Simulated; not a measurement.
The calculation used DFT PBE, scalar-relativistic, plane waves, PAW. All cells share a 420 eV cutoff and Γ-centred k meshes spaced about 0.3 Å⁻¹ or finer (0.25 for metals, 2π included). No spin polarisation in the final relaxations.

Temperature and zero-point effects are left out. All come from trial cells, and lower structures may exist.

Problem. Which of these relaxed structures of SnGeSe₃ is the lowest in energy?
A.

```cif
data_structure
_symmetry_space_group_name_H-M 'R3m:H'
_symmetry_Int_Tables_number 160
_cell_length_a 3.9078
_cell_length_b 3.9078
_cell_length_c 30.6371
_cell_angle_alpha 90.000
_cell_angle_beta 90.000
_cell_angle_gamma 120.000
_cell_volume 405.17
loop_
_atom_site_label
_atom_site_type_symbol
_atom_site_symmetry_multiplicity
_atom_site_Wyckoff_symbol
_atom_site_fract_x
_atom_site_fract_y
_atom_site_fract_z
_atom_site_occupancy
Sn1 Sn 3 a 0.33333 0.66667 0.05989 1
Ge1 Ge 3 a 0.33333 0.66667 0.26896 1
Se1 Se 3 a 0.66667 0.33333 0.11099 1
Se2 Se 3 a 0.00000 0.00000 0.22552 1
Se3 Se 3 a 0.00000 0.00000 0.00631 1
```

B.

```cif
data_structure
_symmetry_space_group_name_H-M 'R-3:H'
_symmetry_Int_Tables_number 148
_cell_length_a 6.7652
_cell_length_b 6.7652
_cell_length_c 21.7021
_cell_angle_alpha 90.000
_cell_angle_beta 90.000
_cell_angle_gamma 120.000
_cell_volume 860.18
loop_
_atom_site_label
_atom_site_type_symbol
_atom_site_symmetry_multiplicity
_atom_site_Wyckoff_symbol
_atom_site_fract_x
_atom_site_fract_y
_atom_site_fract_z
_atom_site_occupancy
Sn1 Sn 6 c 0.00000 0.00000 0.33331 1
Ge1 Ge 6 c 0.66667 0.33333 0.27730 1
Se1 Se 18 f 0.66672 0.67232 0.24625 1
```

C.

```cif
data_structure
_symmetry_space_group_name_H-M 'R3c:H'
_symmetry_Int_Tables_number 161
_cell_length_a 7.0753
_cell_length_b 7.0753
_cell_length_c 18.9977
_cell_angle_alpha 90.000
_cell_angle_beta 90.000
_cell_angle_gamma 120.000
_cell_volume 823.61
loop_
_atom_site_label
_atom_site_type_symbol
_atom_site_symmetry_multiplicity
_atom_site_Wyckoff_symbol
_atom_site_fract_x
_atom_site_fract_y
_atom_site_fract_z
_atom_site_occupancy
Sn1 Sn 6 a 0.00000 0.00000 0.20594 1
Ge1 Ge 6 a 0.33333 0.66667 0.17793 1
Se1 Se 18 b 0.29990 0.01459 0.10036 1
```

Solution. B. It has space group R-3 (No. 148); the next, A, with Sn and Ge ordered on tetradymite sites, space group R3m (No. 160), lies 10 meV/atom higher. Counting Se atoms around Ge and Sn (those within 1.25 times the shortest such distance or 1.15 times the sum of covalent radii; a plus sign parts nearer from farther groups), the lowest has Sn 6, Ge 3 and the next has Sn 6, Ge 3+3. The lowest holds Ge–Ge pairs (shortest 2.43 Å); in the next the shortest Ge–Ge distance is 3.91 Å.

The k mesh leaves some 4 meV/atom of noise in the energy of each metallic cell. Weakly bound directions are ill-defined at this level, which has no dispersion term (R-3, R3m), and this can change margins and order among such cells. Cells relaxed within their symmetry can be saddle points. Some types were kept out of the candidates beforehand, so the set may lack a known form.

Run times: 6 of the runs behind this (PBE cell relaxation; inputs of 5 to 10 atoms) took 37 s to 8 min of wall time each (median 2.7 min), on one thread of Intel Xeon Platinum 8259CL (Skylake/Cascade Lake). Launch command: `dft run input.yaml --threads 1 --pin off --max-ram 2560MiB --backend cpu --events-out ev --progress --plain --runs-dir out`. The hosts were shared, and the program was a development build.
